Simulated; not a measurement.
Relaxing arsenic (hcp)

The calculation used DFT, PBE, plane waves (420 eV) with PAW, scalar-relativistic.

k-point mesh 12×12×7, Fermi-Dirac smearing 0.1 eV, no spin polarisation. Cell and atoms relax.

Starting structure:

```yaml
crystal:
  lattice:
    - [2.9579811701, 0.0, 0.0]
    - [-1.478990585, 2.5616868372, 0.0]
    - [0.0, 0.0, 4.8303832507]
  atoms:
    - { symbol: As, position: [0.3333333333, 0.6666666667, 0.25] }
    - { symbol: As, position: [0.6666666667, 0.3333333333, 0.75] }
hamiltonian:
  xc: pbe
  pseudopotentials:
    kind: paw
    paw:
      As: "pseudopotentials/As.paw"
basis:
  ecutwfc: 420
  fft_grid_basis: typed
kpoints:
  mp_grid: { grid: [12, 12, 7], shift: [0, 0, 0] }
magnetization:
  spin_polarized: false
scf:
  occupations: { method: fermi_dirac, width: 0.1 }
relax:
  max_steps: 60
  f_tol: 0.01
  cell: {}
```

**Question.** The pressure at the start is 4.7 GPa. By how much does the volume change?

**Answer.** From 18.30 to 19.25 Å³ per atom, 5.2 %. The final cell has a = 3.077 Å, c = 4.696 Å (c/a = 1.526).

**Question.** How much energy does the relaxation gain?

**Answer.** 19.3 meV per atom.

Path of the relaxation (the plane waves are chosen anew near the end, which can shift the energy a little):

```json
{"step": "0", "E − E(final) (meV/atom)": "19.29", "V (Å³/atom)": "18.301", "P (GPa)": "4.73", "max force (eV/Å)": "0.000"}
{"step": "1", "E − E(final) (meV/atom)": "15.18", "V (Å³/atom)": "20.173", "P (GPa)": "-3.36", "max force (eV/Å)": "0.000"}
{"step": "2", "E − E(final) (meV/atom)": "5.34", "V (Å³/atom)": "19.354", "P (GPa)": "-0.34", "max force (eV/Å)": "0.000"}
{"step": "3", "E − E(final) (meV/atom)": "4.98", "V (Å³/atom)": "19.260", "P (GPa)": "0.03", "max force (eV/Å)": "0.000"}
{"step": "4", "E − E(final) (meV/atom)": "3.75", "V (Å³/atom)": "18.789", "P (GPa)": "2.06", "max force (eV/Å)": "0.000"}
{"step": "5", "E − E(final) (meV/atom)": "2.72", "V (Å³/atom)": "19.030", "P (GPa)": "0.94", "max force (eV/Å)": "0.000"}
{"step": "6", "E − E(final) (meV/atom)": "0.40", "V (Å³/atom)": "19.322", "P (GPa)": "-0.27", "max force (eV/Å)": "0.000"}
{"step": "7", "E − E(final) (meV/atom)": "0.25", "V (Å³/atom)": "19.260", "P (GPa)": "-0.03", "max force (eV/Å)": "0.000"}
{"step": "8", "E − E(final) (meV/atom)": "0.24", "V (Å³/atom)": "19.252", "P (GPa)": "-0.01", "max force (eV/Å)": "0.000"}
{"step": "9", "E − E(final) (meV/atom)": "0.00", "V (Å³/atom)": "19.252", "P (GPa)": "0.01", "max force (eV/Å)": "0.000"}
```

Time and hardware: the PBE relaxation behind this (2 atoms in its input) took 37 s (wall time) on one thread of Intel Xeon Platinum 8259CL (Skylake/Cascade Lake). Launch command: `dft run input.yaml --threads 1 --pin off --max-ram 3584MiB --backend cpu --events-out ev --progress --plain --runs-dir out`. The host was shared with other jobs. The program was a development build.
